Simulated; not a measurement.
**BAs: relaxed-ion elastic tensor**

Theory: DFT PBE, scalar-relativistic, plane waves, PAW. Plane waves to 420 eV; Γ-centred k mesh 12×12×12; fixed occupations. No spin polarisation.

Relaxed structure:
```xyz
6
Lattice="1.6945 0.9783 8.3757 -1.6945 0.9783 8.3757 0.0000 -1.9567 8.3757" Properties=species:S:1:pos:R:3 pbc="T T T"
B     0.0000    0.0000   19.2021
B     0.0000    0.0000   13.6015
B     0.0000    0.0000    8.0246
As    0.0000    0.0000   17.1025
As    0.0000    0.0000    5.9266
As    0.0000    0.0000   11.5240
```

It was reached by relaxing an invented guess, and it needn't be the stable form of this composition.

Task: Give the relaxed-ion elastic constants (GPa, Voigt order xx yy zz yz xz xy, on the Cartesian axes of the cell above).

Result:
```
315.4  51.3  26.2   6.8   0.0   0.0
 51.3 315.4  26.2  -6.8   0.0   0.0
 26.2  26.2 346.6   0.0   0.0   0.0
  6.8  -6.8   0.0 109.2   0.0   0.0
  0.0   0.0   0.0   0.0 109.2   6.8
  0.0   0.0   0.0   0.0   6.8 132.0
```

Task: Is the crystal stable against homogeneous strain?

Result: Yes: the least eigenvalue of the tensor is 107.3 GPa.

Task: And the moduli of a polycrystal (Hill averages)?

Result: B = 132 GPa, G = 127 GPa, E = 288 GPa, ν = 0.14.

Cost: the PBE elastic-constant run behind this (6 atoms in its input) took 18 min (wall time) on 4 threads of Arm Neoverse V1, with a peak memory of 2.1 GiB. Command: `dft run input.yaml --threads 4 --pin off --max-ram 8192MiB --backend cpu --events-out ev --progress --plain --runs-dir out`. The host was shared, so the time is rough. The program was a development build.
